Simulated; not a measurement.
input.yaml

```yaml
crystal:
  lattice:
    - [2.772265934, 0.0, 0.0]
    - [-1.386132967, 2.4008527249, 0.0]
    - [0.0, 0.0, 4.6351347339]
  atoms:
    - { symbol: Pd, position: [0.3333333333, 0.6666666667, 0.25], spin: 0.263 }
    - { symbol: Pd, position: [0.6666666667, 0.3333333333, 0.75], spin: 0.263 }
hamiltonian:
  xc: pbe
  pseudopotentials:
    kind: paw
    paw:
      Pd: "pseudopotentials/Pd.paw"
basis:
  ecutwfc: 420
  fft_grid_basis: typed
kpoints:
  mp_grid: { grid: [21, 21, 11], shift: [0, 0, 0] }
magnetization:
  spin_polarized: true
scf:
  occupations: { method: fermi_dirac, width: 0.05 }
output:
  write_density: true
  write_potential: true
  elf: true
  volumetric_format: npy
```

Terminal output

```
Engine: dft, x86_64-unknown-linux-gnu
Pseudopotentials: kind: paw
Pseudopotential: Pd, paw, valence charge 18, recommended cutoff 420 eV (normal) 
Functional definition: PBE
  parameter kappa = 0.804
  parameter beta = 0.06672455060314922
  exchange = pbe_x(kappa = kappa, mu = beta*pi^2/3)
  correlation = pbe_c(beta = beta)
Crystal: 2 atoms, lattice volume = 30.851 Å³
Basis set: ecut = 420 eV, 591 PW (Γ)
Bands: 23, of which v1, the nominal top of the filled ones, is band 18 counted from 1 (17 counted from 0)
Symmetry: 24 space group operations
Space group: P63/mmc (ITA 194), of the structure as read, at distance tolerance 3.1e-5 Å
Magnetic group: BNS 194.263 (UNI 1493), of the structure as read, at distance tolerance 3.1e-5 Å
k-points: 288 of 4851
Non-local potential: Pd, projectors of the file, l = 0: 2, l = 1: 2, l = 2: 2, l = 3: 1
PAW form: soft (Blöchl's): semilocal exchange-correlation on the pseudo side does not see the compensation charge
PAW one-centre angular grid: Pd, 590 points (default); XC on 64 Gauss nodes
Initial density: superposition of atomic densities (chi_scale 0.1, normalization cell)
Starting moments: Σ|m| = 0.526 μB on 2 of 2 sites
Initial wavefunctions: pseudopotential atomic-orbital guess
Functional: x = pbe(κ = 0.804, μ = 0.2195149727645171), c = pbe(β = 0.06672455060314922)
SCF iter   1: F=—  HF=-13947.502202 eV  |F-HF|=—  |Δ(HF+E_count)|=         —  Δρ=7.77e-2 (↑7.77e-2 ↓7.33e-2)  dr2=7.20e0  dr2_m=4.83e-3  M=0.428 μB ∫|m|=0.433 μB  β_m=0.30  ethr=3.10e-3  ⟨swp⟩=5.2  Hψ=55912  notcnv=0
spin=Collinear: Kerker preconditioning applied to the charge; magnetization (m = ρ↑ − ρ↓) channel mixes plain (no charge-response kernel on spin).
SCF iter   2: F=—  HF=-13946.246634 eV  |F-HF|=—  |Δ(HF+E_count)|=    1.26e0  Δρ=4.42e-2 (↑4.42e-2 ↓4.29e-2)  dr2=2.40e0  dr2_m=1.97e-3  M=0.433 μB ∫|m|=0.444 μB  β_m=0.30  ethr=3.10e-3  ⟨swp⟩=2.4  Hψ=26600  notcnv=0  defer=184
spin-set hold released at iteration 2 (site moments show no strong build): the magnetisation degrees of freedom join the quasi-Newton model from the next iteration; the mixer history was kept
SCF iter   3: F=—  HF=-13945.650842 eV  |F-HF|=—  |Δ(HF+E_count)|=   5.96e-1  Δρ=1.55e-2 (↑1.35e-2 ↓1.55e-2)  dr2=1.06e-1  dr2_m=6.51e-4  M=0.455 μB ∫|m|=0.469 μB  β_m=0.30  ethr=3.10e-3  ⟨swp⟩=2.2  Hψ=21573  notcnv=0  defer=184
SCF iter   4: F=—  HF=-13945.653303 eV  |F-HF|=—  |Δ(HF+E_count)|=   2.46e-3  Δρ=3.11e-3 (↑2.90e-3 ↓3.11e-3)  dr2=4.56e-3  dr2_m=9.98e-4  M=0.485 μB ∫|m|=0.498 μB  β_m=0.65  ethr=2.94e-4  ⟨swp⟩=2.0  Hψ=29731  notcnv=0  defer=228
SCF iter   5: F=—  HF=-13945.655489 eV  |F-HF|=—  |Δ(HF+E_count)|=   2.19e-3  Δρ=1.57e-3 (↑1.57e-3 ↓1.54e-3)  dr2=9.93e-4  dr2_m=2.43e-4  M=0.494 μB ∫|m|=0.514 μB  β_m=0.82  ethr=1.27e-5  ⟨swp⟩=2.6  Hψ=19782  notcnv=0  defer=228
SCF iter   6: F=—  HF=-13945.656514 eV  |F-HF|=—  |Δ(HF+E_count)|=   1.02e-3  Δρ=9.38e-4 (↑8.43e-4 ↓9.38e-4)  dr2=5.68e-5  dr2_m=2.08e-4  M=0.519 μB ∫|m|=0.547 μB  β_m=0.91  ethr=2.76e-6  ⟨swp⟩=2.0  Hψ=20522  notcnv=0  defer=228
SCF iter   7: F=—  HF=-13945.656725 eV  |F-HF|=—  |Δ(HF+E_count)|=   2.11e-4  Δρ=8.04e-4 (↑8.04e-4 ↓6.64e-4)  dr2=7.33e-6  dr2_m=1.51e-4  M=0.552 μB ∫|m|=0.583 μB  β_m=0.96  ethr=1.58e-7  ⟨swp⟩=2.2  Hψ=20474  notcnv=0  defer=228
SCF iter   8: F=—  HF=-13945.656976 eV  |F-HF|=—  |Δ(HF+E_count)|=   2.51e-4  Δρ=2.77e-4 (↑2.12e-4 ↓2.77e-4)  dr2=1.65e-5  dr2_m=1.08e-5  M=0.623 μB ∫|m|=0.660 μB  β_m=0.98  ethr=2.04e-8  ⟨swp⟩=2.7  Hψ=25459  notcnv=0  defer=228
SCF iter   9: F=—  HF=-13945.656993 eV  |F-HF|=—  |Δ(HF+E_count)|=   1.67e-5  Δρ=7.69e-5 (↑3.46e-5 ↓7.69e-5)  dr2=2.35e-6  dr2_m=3.71e-7  M=0.638 μB ∫|m|=0.677 μB  β_m=0.99  ethr=2.04e-8  ⟨swp⟩=2.0  Hψ=21271  notcnv=0  defer=228
SCF iter  10: F=—  HF=-13945.656993 eV  |F-HF|=—  |Δ(HF+E_count)|=   5.84e-7  Δρ=1.36e-5 (↑1.36e-5 ↓1.05e-5)  dr2=1.00e-7  dr2_m=1.23e-8  M=0.640 μB ∫|m|=0.679 μB  β_m=0.99  ethr=2.78e-10  ⟨swp⟩=3.5  Hψ=43138  notcnv=0
SCF iter  11: F=—  HF=-13945.656993 eV  |F-HF|=—  |Δ(HF+E_count)|=  5.35e-10  Δρ=3.08e-6 (↑1.58e-6 ↓3.08e-6)  dr2=3.46e-9  dr2_m=7.61e-10  M=0.641 μB ∫|m|=0.680 μB  β_m=1.00  ethr=2.78e-10  ⟨swp⟩=2.0  Hψ=26071  notcnv=0
SCF iter  12: F=-13945.656993 eV  HF=-13945.656993 eV  |F-HF|=8.73e-11  |Δ(HF+E_count)|=  7.75e-10  Δρ=1.22e-6 (↑1.10e-6 ↓1.22e-6)  dr2=6.47e-11  dr2_m=3.56e-10  M=0.641 μB ∫|m|=0.680 μB  ethr=9.61e-12  ⟨swp⟩=2.4  Hψ=26519  notcnv=0
SCF 1 converged in 12 iterations: F = -13945.656993 eV  dr2 = 6.47e-11
the search or the solves at the SCF's close seem to have found levels that the self-consistency loop had missed (the run counts 1). By its estimate they hold under 1e-12 electrons; where the run keeps them, the occupations were computed again with them
SCF converged after 12 iterations
Magnetization: 0.6406 μB (18.3203 up, 17.6797 down)
Absolute magnetization: 0.6798 μB (∫|ρ↑−ρ↓|, with the PAW one-centre terms)
Spin contamination: 0.0018 ħ² per cell (⟨S²⟩ above its minimum at these occupations)
Per-site moments (μB) at R_I (Å): [(0.32874154527320537, 1.1435596977773352), (0.32874154527320515, 1.1435596977773352)]
Free energy (F): -13945.656993 eV
Harris-Foulkes:  -13945.656993 eV  (|F-HF|=8.73e-11)
Internal energy: -13945.621566 eV  (E = F + TS)
E sigma→0 (E₀):  -13945.639280 eV
Entropy (-TS):   -0.035427 eV (-17.714 meV/atom)
Fermi energy:    18.679543 eV
--- Per-component energies (eV) ---
  E_band       = -308.498237
  E_kinetic    = 1026.215252
  E_local      = -3624.989324  (includes V_loc(G=0)·N_el)
  E_nonlocal   = 434.665647
  E_hartree    = 1468.514899
  E_xc         = -336.818806
  E_vxc        = -422.521798  (∫ρ·V_xc dr)
  E_paw        = -7500.541024  (= ΣΔE_a)
  E_vpaw       = -658.898390  (= ΣTr[D̂ρ^β])
  E_aug_tail   = 0.000417  (compensation charges beyond the density's cutoff)
  E_ewald      = -5412.668628
  E_smearing   = -0.035427  (= −TS)
  E_closure    = 0.000000  (closes the sum)
  Σ components = -13945.656993   (vs F -13945.656993, Δ=0.00e0)
--- Band table (eV; the first three rows and the last of 576) ---
  k-point 0 ↑: bands = ["-65.4500", "-65.4105", "-31.2780", "-31.0486", "-31.0486", "-31.0048", "-31.0048", "-30.9528", "11.8291", "13.5912", "15.7563", "15.9839", "15.9839", "16.3049", "16.3049", "17.0034", "17.0034", "18.3172", "18.3172", "19.5627", "25.1917", "35.6397", "37.0700"]
  k-point 1 ↑: bands = ["-65.4492", "-65.4113", "-31.2715", "-31.0477", "-31.0477", "-31.0057", "-31.0057", "-30.9595", "11.8989", "13.6035", "15.7382", "15.9674", "15.9674", "16.2838", "16.2838", "17.0548", "17.0548", "18.3081", "18.3081", "19.2195", "25.6414", "35.4808", "37.1854"]
  k-point 2 ↑: bands = ["-65.4469", "-65.4137", "-31.2526", "-31.0451", "-31.0451", "-31.0083", "-31.0083", "-30.9790", "12.1033", "13.6344", "15.6908", "15.9322", "15.9322", "16.2261", "16.2261", "17.1916", "17.1916", "18.2770", "18.2770", "18.4266", "26.7558", "35.1530", "37.2639"]
  k-point 287 ↓: bands = ["-65.1254", "-65.1254", "-30.9935", "-30.9935", "-30.9553", "-30.9424", "-30.7684", "-30.7684", "14.9439", "14.9439", "15.2484", "15.4251", "16.1325", "16.1325", "17.0128", "17.1507", "18.6251", "18.6251", "25.5108", "25.5108", "26.8949", "27.6266", "27.8656"]
```

Launched by

```sh
dft run input.yaml --threads 1 --pin off --max-ram 3584MiB --backend cpu --events-out ev --progress --plain --runs-dir out
```

On 1 thread of Intel(R) Xeon(R) Platinum 8259CL CPU @ 2.50GHz (Skylake/Cascade Lake) (shared host) this took about 43 s of wall time and 38 s of CPU time.
